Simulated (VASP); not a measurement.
Crystal: TbS.

```
Tb S
1.0
     0.00000    3.02980    3.02980
     3.02980    0.00000    3.02980
     3.02980    3.02980    0.00000
Tb S
1 1
Direct
  0.00000 0.00000 0.00000
  0.25000 0.25000 0.25000
```

The cell comes from a database or a generator and needn't be the stable form of this composition.

Base run:

- Program: VASP 6.6.1
- Functional: r2SCAN
- Potentials or basis: VASP PAW PBE potentials, release 64 (Tb, S)
- Cutoff: 520 eV
- k mesh: 5 × 5 × 5
- Occupations: gaussian, width 0.05 eV
- Spin: collinear spin, ferromagnetic start
- Starting moments: [6.0, 0.0] μB
- Hubbard terms: Tb f U = 2 eV

Its results: band gap on the k mesh none (metal or under the smearing width); pressure 3.7 GPa; net moment 5.70 μB per cell; site moments Tb +5.64; S -0.03 μB.

Q: The run is repeated on the same cell with these changes: hubbard terms from Tb f U = 2 eV to Tb f U = 8 eV; further incar settings from ALGO = Normal; EDIFF = 1e-07 to ALGO = Normal; EDIFF = 1e-06. What comes out?

A: Band gap on the k mesh none (metal or under the smearing width); pressure 3.2 GPa; net moment 6.55 μB per cell; site moments Tb +6.05; S -0.05 μB.

Caveats: the magnetic or orbital state may not be the lowest; the PAW data sets were made with another functional, which shifts forces and pressure a little; spin-orbit coupling is left out, which moves the levels of the heavy elements.

Not every run made on this cell is shown here.

Time and hardware: of two timed runs behind this (r2SCAN+U single point; inputs of 2 atoms), the shorter took 5.8 min of wall time and the longer 8 min, on one MPI rank of AMD EPYC 7R43 (Zen 3). Launch command: `mpirun -np 1 vasp_std > vasp.out`. The hosts were shared with other jobs.
